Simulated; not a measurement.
All numbers below come from DFT PBE, scalar-relativistic, plane waves, PAW, and for the lanthanide a 4f-in-core norm-conserving potential. All cells share a 660 eV cutoff and Γ-centred k meshes spaced about 0.3 Å⁻¹ or finer (0.25 for metals, 2π included). No spin polarisation.

All energies are static (0 K, no zero-point motion).

Two forms of PrYSe3 were relaxed alike.

A.

```cif
data_structure
_symmetry_space_group_name_H-M 'P3m1'
_symmetry_Int_Tables_number 156
_cell_length_a 4.6510
_cell_length_b 4.6510
_cell_length_c 7.5856
_cell_angle_alpha 90.000
_cell_angle_beta 90.000
_cell_angle_gamma 120.000
_cell_volume 142.11
loop_
_atom_site_label
_atom_site_type_symbol
_atom_site_symmetry_multiplicity
_atom_site_Wyckoff_symbol
_atom_site_fract_x
_atom_site_fract_y
_atom_site_fract_z
_atom_site_occupancy
Pr1 Pr 1 a 0.00000 0.00000 0.34431 1
Y1 Y 1 c 0.66667 0.33333 0.86979 1
Se1 Se 1 b 0.33333 0.66667 0.10608 1
Se2 Se 1 a 0.00000 0.00000 0.76333 1
Se3 Se 1 c 0.66667 0.33333 0.48249 1
```

B.

```cif
data_structure
_symmetry_space_group_name_H-M 'Pm'
_symmetry_Int_Tables_number 6
_cell_length_a 5.7114
_cell_length_b 4.5250
_cell_length_c 7.5513
_cell_angle_alpha 90.000
_cell_angle_beta 112.045
_cell_angle_gamma 90.000
_cell_volume 180.89
loop_
_atom_site_label
_atom_site_type_symbol
_atom_site_symmetry_multiplicity
_atom_site_Wyckoff_symbol
_atom_site_fract_x
_atom_site_fract_y
_atom_site_fract_z
_atom_site_occupancy
Pr1 Pr 1 a 0.85099 0.00000 0.19232 1
Y1 Y 1 b 0.52166 0.50000 0.53604 1
Se1 Se 1 a 0.40582 0.00000 0.30278 1
Se2 Se 1 b 0.71471 0.50000 0.92296 1
Se3 Se 1 b 0.99682 0.50000 0.48590 1
```

**Question.** Which form is favoured at zero pressure, and by what margin per atom?

**Answer.** B is lower, by 10 meV/atom. A has space group P3m1 (No. 156), 28.4 Å³/atom and a gap of 1.35 eV on its mesh; B has space group Pm (No. 6), 36.2 Å³/atom and a gap of 2.13 eV. Counting Se atoms around Pr and Y (those within 1.25 times the shortest such distance or 1.15 times the sum of covalent radii, 1.27 where that leaves under three; a plus sign parts nearer from farther groups), A has Pr 3+4, Y 4+3 and B has Pr 6, Y 5. The lower one is the more open, so pressure narrows the difference. In A, around Pr lie 3 Se at 2.88 Å and 4 Se at 3.18–3.24 Å; Y has 4 Se at 2.80–2.94 Å and 3 Se at 3.23 Å; around Se on its first site lie 3 Y at 3.23 Å, 3 Pr at 3.24 Å and 6 Se at 3.74–3.92 Å; 2 more sites not described. In B, Pr is surrounded by 6 Se at 2.95–3.06 Å; Y is surrounded by 5 Se at 2.71–2.88 Å; Se on its first site is surrounded by 2 Y at 2.79 Å and 2 Pr at 2.96 Å; 2 more sites not described. Both come from trial cells of a structure search.

Kohn–Sham gaps at this level usually fall short of measured ones. With atoms moved at random, A and B came back.

The lanthanide is trivalent by construction, without f bands, f moments or other valences.

Wall times, where recorded: PBE cell relaxation (2 runs, 5 atoms), 7.2 to 21 min each on one thread; PBE phonon run, 26 min on 3 threads. They ran on Arm Neoverse V1. Launch command of the longest: `dft run input.yaml --threads 3 --pin off --max-ram 8448MiB --backend cpu --events-out ev --progress --plain --runs-dir out`. This isn't a like-for-like benchmark. The hosts were shared, so the times are rough. The program was a development build.
